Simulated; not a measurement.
# LuN: is the k mesh converged?

LuN in the rock-salt structure, in a typed cell, not relaxed.

```
CELL_PARAMETERS angstrom
0.00000 2.38000 2.38000
2.38000 0.00000 2.38000
2.38000 2.38000 0.00000
ATOMIC_POSITIONS crystal
Lu 0.00000 0.00000 0.00000
N 0.50000 0.50000 0.50000
```

Settings of the calculation: PBE; the program hand-made PAW at 870 eV; k mesh 6×6×6; Fermi–Dirac smearing of 0.1 eV; no spin. Harmonic phonons by finite displacements in cells commensurate with each q, frequencies in cm⁻¹, imaginary ones marked i; at Γ the three translations are left out and no LO–TO term is added.

Caveats: coarse k mesh.

At 13.48 Å³ an atom it gives top Γ mode (cm⁻¹) 205; lowest mode at X = [0.5, 0, 0.5] (cm⁻¹) 112; top mode at X = [0.5, 0, 0.5] (cm⁻¹) 469.

Repeat on 8×8×8. Do the numbers hold?


```csv
k mesh,cutoff (eV),volume (Å³/atom),top Γ mode (cm⁻¹),"lowest mode at X = [0.5, 0, 0.5] (cm⁻¹)","top mode at X = [0.5, 0, 0.5] (cm⁻¹)"
8×8×8,870,13.48,214,119,471
```

Not yet: the lowest mode at X = [0.5, 0, 0.5] moves by about 7 cm⁻¹ between the meshes.
